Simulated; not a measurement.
**TaH: forces and stress of a distorted cell**

Cell: TaH placed on the sites of the CsCl structure (a generated, not necessarily known, phase), then sheared and rattled, one atom being moved towards a neighbour.

Theory: DFT, PBE, all-electron full-potential LAPW, scalar-relativistic, point nucleus. k-points 3×3×3 Γ-centred, Fermi–Dirac smearing of 0.15 eV. The mesh is coarse, so the numbers hold for this sampling and aren't converged over the zone. For a metal, stress, forces and moments on so few k-points can be far from the converged ones. No spin polarisation. Labels count atoms in the order given.

Lattice in Å, fractional positions:
```yaml
crystal:
  lattice:
    - [2.81598, 0.08509, -0.09468]
    - [0.08509, 2.72231, 0.04262]
    - [-0.09468, 0.04262, 2.74571]
  atoms:
    - { symbol: Ta, position: [0.26514, 0.05697, 0.98603] }
    - { symbol: H, position: [0.63935, 0.66976, 0.35430] }
```

**Question.** Predict the output of the run.

**Answer.** 
Forces (eV/Å): Ta1 (-1.204, 1.224, -0.960); H2 (1.204, -1.224, 0.960).

Stress xx yy zz yz xz xy in GPa, positive in compression: 15.27 15.42 14.73 -12.82 6.10 -6.85.

```
Pressure      : 15.14 GPa
Largest force : 1.967 eV/Å
```

The same functional by all-electron full-potential LAPW, scalar-relativistic valence, Dirac core shells, point nucleus gives 15.17 GPa and force components within 0.001 eV/Å of those above.
